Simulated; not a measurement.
# CoCl2 (element-swapped structure): how the settings move a single-point run, part 2 of 2

Question: which choices in the input matter for CoCl2 (element-swapped structure)?

Reference level DFT PBEsol+U, plane waves, PAW, scalar-relativistic, collinear spin. The steps go on from the part before.

### Step 4. Variant: mp_grid.shift [0.5, 0.5, 0.5], accuracy high

File input.yaml:

```yaml
crystal:
  lattice:
    - [5.85455868, 0.0, 0.0]
    - [0.0, 5.85455868, 0.0]
    - [0.0, 0.0, 3.84850396]
  atoms:
    - { symbol: Co, position: [0.0, 0.0, 0.0], spin: 2.5 }
    - { symbol: Co, position: [0.5, 0.5, 0.5], spin: -2.5 }
    - { symbol: Cl, position: [0.304, 0.304, 0.0] }
    - { symbol: Cl, position: [0.696, 0.696, 0.0] }
    - { symbol: Cl, position: [0.804, 0.196, 0.5] }
    - { symbol: Cl, position: [0.196, 0.804, 0.5] }
kpoints:
  mp_grid: { grid: [3, 3, 5], shift: [0.5, 0.5, 0.5] }
magnetization:
  spin_polarized: true
scf:
  occupations: { method: fermi_dirac }
hamiltonian:
  pseudopotentials: { kind: paw }
  xc: pbesol
  hubbard:
    projectors: all-electron-ortho-atomic
    sites: [{ species: Co, l: d, u_eff: 1.6 }]
basis:
  ecutwfc: 420
output:
  forces: true
  stress: true
  eigenvalues: true
accuracy: high
```

The run is started by

```sh
dft run input.yaml --threads 1 --pin off --max-ram 2560MiB --backend cpu --events-out ev --progress --plain --runs-dir out
```

Log (excerpt; [...] marks lines left out):

```text
Warning: RAYON_NUM_THREADS=1 ignored (pool sized by the plan → 1); use --threads N
Co: projections on atomic orbitals take those of the free atom [Ne] 3s2 3p6 3d7 4s2, of charge +0.00 (hamiltonian.pseudopotentials.projection_atoms); the dataset's partial waves leave at most 1.4e-6 of an orbital's norm unspanned inside its sphere
Cl: projections on atomic orbitals take those of the free atom [Ne] 3s2 3p5, of charge +0.00 (hamiltonian.pseudopotentials.projection_atoms); the dataset's partial waves leave at most 2.1e-7 of an orbital's norm unspanned inside its sphere
[...]
Pseudopotentials: kind: paw
Pseudopotential: Co, paw, valence charge 17, recommended cutoff 420 eV (normal), Co.paw
Pseudopotential: Cl, paw, valence charge 7, recommended cutoff 420 eV (normal), Cl.paw
Functional definition: PBEsol
[...]
Crystal: 6 atoms, lattice volume = 131.911 Å³
[...]
Free energy (F): -14430.807920 eV
[...]
E sigma→0 (E₀):  -14430.807414 eV
Entropy (-TS):   -0.001012 eV (-0.169 meV/atom)
Fermi energy:    4.632760 eV
[...]
--- Forces (eV/Å), atoms counted from 1 ---
  atom   1  Co     0.00000000     0.00000000     0.00000000
  atom   2  Co     0.00000000    -0.00000000    -0.00000000
  atom   3  Cl     0.14517683     0.14517683     0.00000000
  atom   4  Cl    -0.14517683    -0.14517683    -0.00000000
  atom   5  Cl     0.14517721    -0.14517721     0.00000000
  atom   6  Cl    -0.14517721     0.14517721    -0.00000000
[...]
--- Stress (GPa, compression-positive) ---
       -6.160275      -0.000004       0.000000
       -0.000004      -6.160275       0.000000
        0.000000       0.000000      -8.436329
  P = ⅓ Tr σ = -6.9190 GPa (-69.190 kbar)
--- Band table (eV; the first three rows and the last of 24) ---
[...]
Occupation matrices written to <dir>
```

Run time: 38 s. Hardware: 1 thread of Intel Xeon 6975P-C (Granite Rapids), shared host; peak memory 0.74 GiB.

Changing the k-point mesh and accuracy level hardly moves the energy: -0.2 meV/atom.

### Step 5. Changed: scf.algorithm density_mixing, dispersion d4

File input.yaml:

```yaml
crystal:
  lattice:
    - [5.85455868, 0.0, 0.0]
    - [0.0, 5.85455868, 0.0]
    - [0.0, 0.0, 3.84850396]
  atoms:
    - { symbol: Co, position: [0.0, 0.0, 0.0], spin: 2.5 }
    - { symbol: Co, position: [0.5, 0.5, 0.5], spin: -2.5 }
    - { symbol: Cl, position: [0.304, 0.304, 0.0] }
    - { symbol: Cl, position: [0.696, 0.696, 0.0] }
    - { symbol: Cl, position: [0.804, 0.196, 0.5] }
    - { symbol: Cl, position: [0.196, 0.804, 0.5] }
kpoints:
  mp_grid: { grid: [3, 3, 5], shift: [0, 0, 0] }
magnetization:
  spin_polarized: true
scf:
  occupations: { method: fermi_dirac }
  algorithm: density_mixing
hamiltonian:
  pseudopotentials: { kind: paw }
  xc: pbesol
  hubbard:
    projectors: all-electron-ortho-atomic
    sites: [{ species: Co, l: d, u_eff: 1.6 }]
  dispersion: d4
basis:
  ecutwfc: 420
output:
  forces: true
  stress: true
  eigenvalues: true
  write_density: true
  write_potential: true
  elf: true
  volumetric_format: npy
```

The run is started by

```sh
dft run input.yaml --threads 1 --pin off --max-ram 2560MiB --backend cpu --events-out ev --progress --plain --runs-dir out
```

Log (excerpt; [...] marks lines left out):

```text
Warning: RAYON_NUM_THREADS=1 ignored (pool sized by the plan → 1); use --threads N
Co: projections on atomic orbitals take those of the free atom [Ne] 3s2 3p6 3d7 4s2, of charge +0.00 (hamiltonian.pseudopotentials.projection_atoms); the dataset's partial waves leave at most 1.4e-6 of an orbital's norm unspanned inside its sphere
Cl: projections on atomic orbitals take those of the free atom [Ne] 3s2 3p5, of charge +0.00 (hamiltonian.pseudopotentials.projection_atoms); the dataset's partial waves leave at most 2.1e-7 of an orbital's norm unspanned inside its sphere
[...]
[... 4 set-up lines as earlier in the session ...]
[...]
Crystal: 6 atoms, lattice volume = 131.911 Å³
[...]
Free energy (F): -14431.576716 eV
[...]
E sigma→0 (E₀):  -14431.576175 eV
Entropy (-TS):   -0.001082 eV (-0.180 meV/atom)
Fermi energy:    4.642247 eV
[...]
--- Forces (eV/Å), atoms counted from 1 ---
  atom   1  Co     0.00000000     0.00000000     0.00000000
  atom   2  Co    -0.00000000    -0.00000000    -0.00000000
  atom   3  Cl     0.14348075     0.14348075     0.00000000
  atom   4  Cl    -0.14348075    -0.14348075    -0.00000000
  atom   5  Cl     0.14347513    -0.14347513     0.00000000
  atom   6  Cl    -0.14347513     0.14347513    -0.00000000
[...]
--- Stress (GPa, compression-positive) ---
       -7.042329       0.000039       0.000000
        0.000039      -7.042329       0.000000
        0.000000       0.000000      -9.281580
  P = ⅓ Tr σ = -7.7887 GPa (-77.887 kbar)
--- Band table (eV; the first three rows and the last of 24) ---
[...]
Occupation matrices written to <dir>
```

It took 23 s on 1 thread of Intel Xeon 6975P-C (Granite Rapids), shared host; peak memory 0.53 GiB.

The energy moves by -128.4 meV/atom, nearly all of it the dispersion term itself (-128.4 meV/atom); that offset belongs to the model and is no gain or loss of stability; the pressure goes from -6.9 to -7.8 GPa.

### Step 6. A run with other settings

File input.yaml:

```yaml
crystal:
  lattice:
    - [5.85455868, 0.0, 0.0]
    - [0.0, 5.85455868, 0.0]
    - [0.0, 0.0, 3.84850396]
  atoms:
    - { symbol: Co, position: [0.0, 0.0, 0.0], spin: 2.5 }
    - { symbol: Co, position: [0.5, 0.5, 0.5], spin: -2.5 }
    - { symbol: Cl, position: [0.304, 0.304, 0.0] }
    - { symbol: Cl, position: [0.696, 0.696, 0.0] }
    - { symbol: Cl, position: [0.804, 0.196, 0.5] }
    - { symbol: Cl, position: [0.196, 0.804, 0.5] }
kpoints:
  mp_grid: { grid: [3, 3, 5], shift: [0, 0, 0] }
magnetization:
  spin_polarized: true
scf:
  occupations: { method: fermi_dirac }
  max_iter: 60
hamiltonian:
  pseudopotentials: { kind: paw }
  xc: pbesol
  hubbard:
    projectors: all-electron-ortho-atomic
    sites: [{ species: Co, l: d, u_eff: 1.6 }]
basis:
  ecutwfc: "30 meV"
output:
  forces: true
  stress: true
  eigenvalues: true
```

The run is started by

```sh
dft run input.yaml --threads 1 --pin off --max-ram 2560MiB --backend cpu --events-out ev --progress --plain --runs-dir out
```

Log:

```text
Error: inconsistent input (basis.ecutwfc, kpoints): the smallest per-k basis holds n_pw = 0 plane waves (k-point 1, counted from 0 among those solved) but the deck needs at least 32 band(s) per channel, and no run solves more bands than the smallest per-k basis has plane waves; raise basis.ecutwfc until the smallest per-k basis, which caps the automatic band count, holds at least 32 plane waves
```

Wall time 0.13 s (1 thread of Intel Xeon 6975P-C (Granite Rapids), shared host); peak memory 0.09 GiB.

### Step 7. Why it ended so

The run ended at the input check. Its message: «inconsistent input (basis.ecutwfc, kpoints): the smallest per-k basis holds n_pw = 0 plane waves (k-point 1, counted from 0 among those solved) but the deck needs at least 32 band(s) per channel ...»

The suspect setting: basis.ecutwfc is 30 meV. The trouble is the unit typed with the number. At this value the smallest basis holds 0 plane waves, fewer than the 32 bands to be solved.

What to do: set basis.ecutwfc to 420.

### Step 8. Comparison

What follows sums up all 2 parts.

| run | ending | energy change | pressure (GPa) | abs. moment (μB) | force (eV/Å) | cycles | time |
| --- | --- | --- | --- | --- | --- | --- | --- |
| reference | converged | 0 | -6.9 | 5.54 | 0.21 | 21 | 29 s |
| 1: ecutwfc 40.4 Ry | converged | -1.5 meV/atom | -6.9 | 5.54 | 0.20 | 24 | 51 s |
| 2: mp_grid.shift [0.5, 0.5, 0.5], accuracy high | converged | -0.2 meV/atom | -6.9 | 5.54 | 0.21 | 24 | 38 s |
| 3: scf.algorithm density_mixing, dispersion d4 | converged | -128.4 meV/atom (offset of the dispersion model) | -7.8 | 5.54 | 0.20 | 29 | 23 s |
| 4: ecutwfc 30 meV | refused | - | - | - | - | - | 0.13 s |

Times don't compare one to one where runs were asked for different outputs or read a saved state (see the inputs); cycles may leave out searches for a lower state.

Residual by cycle in the longest SCF loop of each run; runs are numbered as in the table. The quantity is the density residual dr2, in eV.

```
cycle  reference    run 1    run 2    run 3
    1        223      223      222      223
    4       1.25     1.23     1.24     1.23
    6      0.248      1.8    0.589    0.531
    9     0.0284    0.177    0.167    0.336
   11     0.0166    0.231  0.00643    0.458
   14     5.1e-4   0.0998  0.00149  0.00109
   16     5.6e-6  0.00931   1.4e-5   0.0165
   19     2.0e-8   5.4e-5   8.0e-8   1.5e-5
   21     4.8e-9   9.9e-6   5.9e-9   6.4e-8
   24          -   5.0e-8  2.9e-11   2.9e-8
   26          -        -        -   0.0977
   29          -        -        -   4.0e-9
```

What this shows: Of the converged runs whose energies compare with the reference's, «ecutwfc 40.4 Ry» moves the energy most (-1.5 meV/atom). The pressure spans -7.8 to -6.9 GPa over the reference and the converged variants. 1 of the 4 altered inputs did not end normally.

The reference is no final answer either: its magnetic state comes from one start and may not be the lowest; the structure is made up and not relaxed.
